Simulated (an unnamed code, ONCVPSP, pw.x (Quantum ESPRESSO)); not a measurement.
From atom to crystal: ONCV potential for phosphorus

- Element: P (Z = 15)
- Generator: ONCVPSP 4.0.1.1 (patched build)
- Type: optimised norm-conserving Vanderbilt (ONCV)
- Functional: PBE
- Relativity: scalar-relativistic
- Frozen core: [Ne]
- Valence charge: 5
- Reference configuration: 3s2 3p2.75 (charge +0.25)
- Partial waves: 3s: rc 1.50 bohr, ncon 4, nbas 8, qcut 5 1/bohr, 3 projectors, debl 3.8 Ha; 3p: rc 1.70 bohr, ncon 3, nbas 6, qcut 5.3 1/bohr, 2 projectors, debl 0.5 Ha
- Local potential: polynomial inside 1.05 bohr (lpopt 5, dvloc0 4 Ha)
- Core correction: none

Crystal test: bcc P in pw.x 7.5, no spin, 15³ k-points, Fermi–Dirac smearing 0.01 Ry, cutoffs 35/140 Ry. The reference is all-electron LAPW (unnamed code) with the same functional, mesh and smearing; V0 and B0 come from Birch–Murnaghan fits to the pressures at five volumes. Errors are pseudo minus all-electron; Δ is the rms difference of the E(V) curves that follow from these fits, minima aligned, over ±6 % about the mean V0. Mesh and smearing are coarse, so the numbers serve the comparison and aren't converged zero-temperature values; the lattice is a test structure that the element need not adopt.

```
V (Å³/atom)  P all-electron (GPa)  P pseudo (GPa)
     13.593                  4.70           10.05
     13.950                  1.90            6.79
     14.308                 -0.58            3.88
     14.666                 -2.78            1.29
     15.023                 -4.74           -1.02
```

All-electron: a0 = 3.052 Å (V0 = 14.22 Å³/atom), B0 = 95.6 GPa.

Pseudopotential: mean pressure error (GPa): +4.50; a0 (Å): 3.098; a0 error (%): +1.48; B0 error (%): -0.2; Δ (meV/atom): 13.4. This is a poor potential for the solid.

**Question.** At the middle volume, how do free energy and pressure move when the wave cutoff is lowered (ecutrho kept at four times it)?

**Answer.**

```tsv
cutoff (Ry)	shift of F (meV/atom)	shift of P (GPa)
16	+400.0	-15.80
21	+58.9	-3.81
28	+1.8	-0.13
```

The run at the middle volume (120 k-points, 5 iterations) took about 2.1 s on one core of a shared host (Neoverse-V2, 96 threads, 742 GiB, load 81).
